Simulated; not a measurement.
The calculation used an electronic-structure code, DFT PBE, scalar-relativistic, plane waves, PAW. All cells share a 420 eV cutoff and Γ-centred k meshes spaced at most about 0.3 Å⁻¹ (about 0.25 or finer for metals, 2π included). No spin polarisation.

All energies are static (0 K, no zero-point motion).

Two relaxed structures of SnS₅:

A.

```
Sn S
1.0
     5.21328    0.00000    0.00000
    -2.60664    4.51483    0.00000
     0.00000    0.00000    8.58472
Sn S
1 5
Direct
  0.00000 0.00000 0.00000
  0.50000 0.00000 0.00000
  0.00000 0.50000 0.00000
  0.50000 0.50000 0.00000
  0.33333 0.66667 0.50000
  0.66667 0.33333 0.50000
```

B.

```
Sn S
1.0
     4.37209    0.00000    0.00000
    -2.18605    3.78634    0.00000
     0.00000    0.00000    6.87507
Sn S
1 5
Direct
  0.00000 0.00000 0.50000
  0.33333 0.66667 0.76195
  0.33333 0.66667 0.23805
  0.66667 0.33333 0.23805
  0.66667 0.33333 0.76195
  0.00000 0.00000 0.00000
```

Question: Which form is favoured at zero pressure, and by what margin per atom?

Answer: B is lower, by 0.33 eV/atom. A has space group P6/mmm (No. 191), 33.7 Å³/atom and no gap on its mesh; B has space group P6/mmm (No. 191), 19.0 Å³/atom and no gap. Counting S atoms around Sn (those within 1.25 times the shortest such distance or 1.15 times the sum of covalent radii; a plus sign parts nearer from farther groups; the shortest distance is added where it is long for a bond), A has Sn 6 and B has Sn 12+2 from 3.1 Å. Even the lower one lies +0.72 eV/atom against the reference forms of the elements (uncorrected), so neither is stable at this level. In A, around Sn lie 6 S at 2.61 Å; S on a site of symmetry mmm has 2 Sn at 2.61 Å and 4 S at 2.61 Å; S on a site of symmetry -6m2 has 3 S at 3.01 Å (long contacts). In B, Sn is surrounded by 12 S at 3.10 Å and 2 S at 3.44 Å; S on a site of symmetry 3m is surrounded by 3 S at 2.52 Å, 3 S at 3.01 Å and 3 Sn at 3.10 Å; around S on a site of symmetry 6/mmm lie 12 S at 3.01 Å and 2 Sn at 3.44 Å (long contacts). Both come from invented guesses. The lowest form computed isn't among them: it has space group P-6m2 (No. 187), 24.3 Å³/atom and lies 0.31 eV/atom below the best shown.

Weakly bound directions are ill-defined at this level, which has no dispersion term (P6/mmm at 33.7 Å³/atom, P6/mmm at 19.0 Å³/atom), and this can change margins and order among such cells. Cells relaxed within their symmetry can be saddle points. Some candidate types were left out of the draw beforehand, so a known form may be missing.

B is favoured over A, but this ranks two poorly bonded arrangements and does not identify a ground state. Sulfur-rich compounds normally rely on short, directional S–S bonds, as in polysulfides and elemental sulfur. Here the closest S–S contacts, 2.52 Å in B and 2.61 Å in A, are both stretched well beyond a single bond, which probably explains much of the energy cost relative to the elements. Without such bonds, tin cannot supply enough electrons to fill the sulfur p shells, consistent with the absence of a gap in either form.

A keeps Sn–S contacts near normal bond length but leaves part of its sulfur almost unbonded. B gives up those short contacts for a denser network in which all the sulfur has more neighbours, and this suggests that the stranded sulfur is what penalises A. Such atoms could carry local moments, so allowing spin polarisation might narrow the margin.
